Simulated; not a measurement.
**Structure search for HfZr₂Se₆**

All numbers below come from an electronic-structure code, DFT PBE, scalar-relativistic, plane waves, PAW. All cells share a 420 eV cutoff and Γ-centred k meshes spaced at most about 0.3 Å⁻¹ (2π included). No spin polarisation.

Formation energies are uncorrected and refer to the elements' standard structures at the same level.

These are static total energies at zero pressure. Larger cells and other orderings weren't all tried, so the list isn't exhaustive. No dispersion correction is applied, so the spacing and binding between layers, chains or molecules are poorly described (P-3m1, R-3, P-31m), and this can change margins and order among such cells. These runs have no spin–orbit coupling, which can matter for Hf. Kohn–Sham gaps at this level usually fall short of measured ones. The reference form of Se is held partly by dispersion forces, which this level lacks.

Invented guesses were relaxed alike, and ends that match in structure were merged. ΔE counts from the first row. Coordination counts Se atoms around Hf and Zr (those within 1.25 times the shortest such distance or 1.15 times the sum of covalent radii). The ends were matched against large subsets of the Crystallography Open Database and the Materials Project, so a missing match doesn't prove that a structure is unreported.

```json
{"#": "1", "reached from": "Zr and Hf ordered on cadmium iodide sites", "type and space group": "P-3m1 (No. 164)", "atoms": "9", "Å³/atom": "28.8", "coordination": "Hf 6, Zr 6", "ΔE (meV/atom)": "0", "gap on mesh (eV)": "0.42", "in databases": "no match"}
{"#": "2", "reached from": "Zr and Hf ordered on cadmium iodide sites", "type and space group": "R-3 (No. 148)", "atoms": "9", "Å³/atom": "28.8", "coordination": "Hf 6, Zr 6", "ΔE (meV/atom)": "0", "gap on mesh (eV)": "0.45", "in databases": "no match"}
{"#": "3", "reached from": "Zr and Hf ordered on cadmium iodide sites", "type and space group": "P-31m (No. 162)", "atoms": "9", "Å³/atom": "28.8", "coordination": "Hf 6, Zr 6", "ΔE (meV/atom)": "0", "gap on mesh (eV)": "0.45", "in databases": "no match"}
```

The first two are tied within the noise. The first: Space group P-3m1 (No. 164), trigonal, a = 3.790 Å, c = 20.816 Å. Zr has 6 Se at 2.70 Å; Hf has 6 Se at 2.69 Å; around Se on its first site lie 3 Zr at 2.70 Å; around Se on its second site lie 3 Zr at 2.70 Å; Se on its third site is surrounded by 3 Hf at 2.69 Å. Its energy over the elements is −1.354 eV/atom. Whether it is stable depends on the other phases of the system, which aren't compared here. An observed structure of this formula, if there is one, may be missing.

```
Zr Hf Se
1.0
     3.78972    0.00000    0.00000
    -1.89486    3.28199    0.00000
     0.00000    0.00000   20.81599
Zr Hf Se
2 1 6
Direct
  0.00000 0.00000 0.83443
  0.00000 0.00000 0.16557
  0.00000 0.00000 0.50000
  0.33333 0.66667 0.91067
  0.33333 0.66667 0.24180
  0.33333 0.66667 0.57535
  0.66667 0.33333 0.08933
  0.66667 0.33333 0.42465
  0.66667 0.33333 0.75820
```

The second: Space group R-3 (No. 148), trigonal, a = 6.564 Å, c = 20.824 Å. Zr is surrounded by 6 Se at 2.71 Å, 3 Hf at 3.79 Å and 3 Zr at 3.79 Å; around Hf lie 6 Se at 2.69 Å and 6 Zr at 3.79 Å; around Se lie 1 Hf at 2.69 Å and 2 Zr at 2.71 Å. Counting Se atoms around Hf and Zr, the first and the second both have Hf 6, Zr 6. Shaken at random and relaxed again, row 1 came back. Cells without such a test can be saddle points.

All three cells are the same octahedral layered diselenide with different metal arrangements, and the energy barely registers whether Zr and Hf occupy separate layers, as in the first, or share each layer, as in the second. The reason is the close chemical match of the two group 4 metals: both are formally tetravalent and d⁰, and the lanthanide contraction leaves their radii nearly equal, as the Hf–Se and Zr–Se distances of 2.69 and 2.70 Å in the first cell show. Swapping them therefore costs little strain or charge transfer. This suggests a disordered solid solution at growth temperatures, where configurational entropy would outweigh such small ordering energies, rather than a distinct ordered compound.

The gaps are similarly insensitive to ordering, as expected for filled Se 4p states below empty metal d states. The c axis of 20.816 Å, spanning three layers, is clearly longer than the known binary diselenides would imply, most likely because the attraction between layers is missing.
